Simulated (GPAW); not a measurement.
As:

```
As
1.0
     4.56640    0.00000    0.00000
    -2.28320    3.95462    0.00000
     0.00000    0.00000    2.83374
As
2
Direct
  0.33333 0.66667 0.00000
  0.66666 0.33334 0.00000
```

The cell was built by a generator and needn't be a form met in nature.

- Program: GPAW 26.7.0
- Task: relaxation of cell and atoms
- Functional: revPBE
- Dispersion: D3(BJ)+ATM
- Potentials or basis: the program's PAW data sets (release 1.2.1) made for this functional
- Cutoff: 600 eV
- Basis: pw
- k mesh: 6 × 6 × 8
- Occupations: fermi-dirac, width 0.05 eV
- Spin: no spin polarisation

At the start: pressure -3.5 GPa; volume 25.59 Å³/atom.

Problem. Where does the relaxation end?

Solution. Over 6 steps the energy falls by 24.9 meV/atom and the volume is 23.93 Å³/atom (-6.5 %); space group P6/mmm (No. 191, to 0.05 Å).

Step by step:
| step | energy change (eV) | largest force (eV/Å) | pressure (GPa) | volume (Å³) |
| --- | --- | --- | --- | --- |
| 1 | 0.0000 | 0.0000 | -3.49 | 51.17 |
| 2 | -0.0165 | 0.0000 | -2.99 | 50.57 |
| 3 | -0.0436 | 0.0000 | 0.89 | 47.03 |
| 4 | -0.0497 | 0.0000 | -0.08 | 47.90 |
| 5 | -0.0498 | 0.0000 | -0.08 | 47.90 |
| 6 | -0.0498 | 0.0000 | -0.01 | 47.86 |

Final structure:
```xyz
2
Lattice="4.5005 0.0000 0.0000 -2.2503 3.8976 0.0000 0.0000 0.0000 2.7282" Properties=species:S:1:pos:R:3 pbc="T T T"
As    0.0000    2.5984    0.0000
As    2.2502    1.2992    0.0000
```

Caveat: the real-space grid changes only in steps as the cell moves; pairwise dispersion overbinds metals, which lowers pressure and volume.

Time and hardware: the GPAW run behind this (2 atoms in its input) needed 1.7 min of wall time on one thread of Arm Neoverse V2. The host was shared with other jobs, which can slow a run.
